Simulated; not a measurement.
The guess for Zn₃CdS₄ was proposed by analogy with related compounds (P-43m, No. 215). Its size is a guess.

```
Zn Cd S
1.0
     5.45000    0.00000    0.00000
     0.00000    5.45000    0.00000
     0.00000    0.00000    5.45000
Zn Cd S
3 1 4
Direct
  0.50000 0.00000 0.50000
  0.50000 0.50000 0.00000
  0.00000 0.50000 0.50000
  0.00000 0.00000 0.00000
  0.73500 0.26500 0.73500
  0.26500 0.26500 0.26500
  0.73500 0.73500 0.26500
  0.26500 0.73500 0.73500
```

Theory: DFT PBE, scalar-relativistic, plane waves, PAW. Cutoff 420 eV, Gaussian smearing, Γ-centred meshes. Cell and atoms relax first on a coarse mesh, the cell is then made exact in the group found at 0.06 to 0.08 Å, and last on a converged mesh; the steps can't lower the symmetry of their start. No spin polarisation.

A guess keeps its type if space group and coordination stay and the shape of the cell changes little (axis ratios within about 15 %, angles within 6°); the volume may change.

Problem. Does it keep its structure type, or change into something else?

Solution. It keeps its type. The symmetry stays P-43m (No. 215). The volume per atom grows by 6.4 %, from 20.2 to 21.5 Å³. The shortest distance goes from 2.32 Å (Zn–S) to 2.37 Å (Zn–S). Counting neighbours within 15 % of an atom's shortest distance, the start has Cd 4, S 4, Zn 4 and the end Cd 4, S 4, Zn 4.

The last run used a 6×6×6 mesh for its 8-atom cell and Gaussian smearing of 0.02 eV. Symmetry constrained the relaxation, so the result can be a saddle point.

Of two of the runs behind this (PBE cell relaxation; inputs of 8 atoms), the shorter needed 10 s of wall time and the longer 33 s, on one thread of Intel Xeon Platinum 8259CL (Skylake/Cascade Lake). Launch command: `dft run input.yaml --threads 1 --pin off --max-ram 2560MiB --backend cpu --events-out ev --progress --plain --runs-dir out`. The hosts were shared, and the program was a development build.
